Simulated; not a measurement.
# SnS2: the cost of one run

The runs shown are made with an electronic-structure code. PAW datasets, plane waves. These are computed values for a spin-unpolarised cell that may be hypothetical; none is a measurement.

**1. The system as given**

The unstrained cell was relaxed with r2SCAN; in each strained cell the atoms were relaxed again with r2SCAN. Names of k-points are those of the unstrained zone, where strain can split equivalent points. First state: no strain.

In-plane lattice: a = 3.671 Å, b = 3.671 Å, γ = 120.0°; thickness between the outer nuclei 2.92 Å. Sn has 6 S at 2.57 Å; S has 3 Sn at 2.57 Å.

Coordinates:

```
Sn S
1.0
     3.67058    0.00000    0.00000
    -1.83529    3.17882    0.00000
     0.00000    0.00000   29.68792
Sn S
1 2
Direct
  0.00000 0.00000 0.30315
  0.33333 0.66667 0.35239
  0.66667 0.33333 0.25392
```
Periodic in the plane only; c spans the vacuum.

**2. No strain: PBE**

File input.yaml:

```yaml
crystal:
  lattice:
    - [3.6705803051, 0.0, 0.0]
    - [-1.8352901526, 3.1788157909, 0.0]
    - [0.0, 0.0, 29.6879249488]
  atoms:
    - { symbol: Sn, position: [0.0, 0.0, 0.3031535554] }
    - { symbol: S, position: [0.3333333333, 0.6666666667, 0.3523903125] }
    - { symbol: S, position: [0.6666666667, 0.3333333333, 0.2539167982] }
  periodic: [true, true, false]
kpoints:
  mp_grid: { grid: [12, 12, 1] }
  band_path:
    path:
      - [0.0, 0.0, 0.0]
      - [0.5, 0.0, 0.0]
      - [0.3333333333, 0.3333333333, 0.0]
      - [0.0, 0.148437, 0.0]
      - [0.0, 0.5, 0.0]
    npoints: 1
hamiltonian:
  xc: pbe
scf:
  occupations: { method: fermi_dirac, width: 0.02 }
  n_extra_bands: 4
output:
  forces: true
  stress: true
  eigenvalues: true
  write_density: true
  write_potential: true
  elf: true
  volumetric_format: npy
```

Started as:

```sh
$ dft run input.yaml --threads 4 --pin off --max-ram 5529MiB --backend cpu --events-out ev --progress --plain --runs-dir out
```

Q: Estimate wall time and peak memory on 4 threads of Intel Xeon Platinum 8488C (Sapphire Rapids), shared host.

About 2.4 s, with a peak of 0.69 GiB.
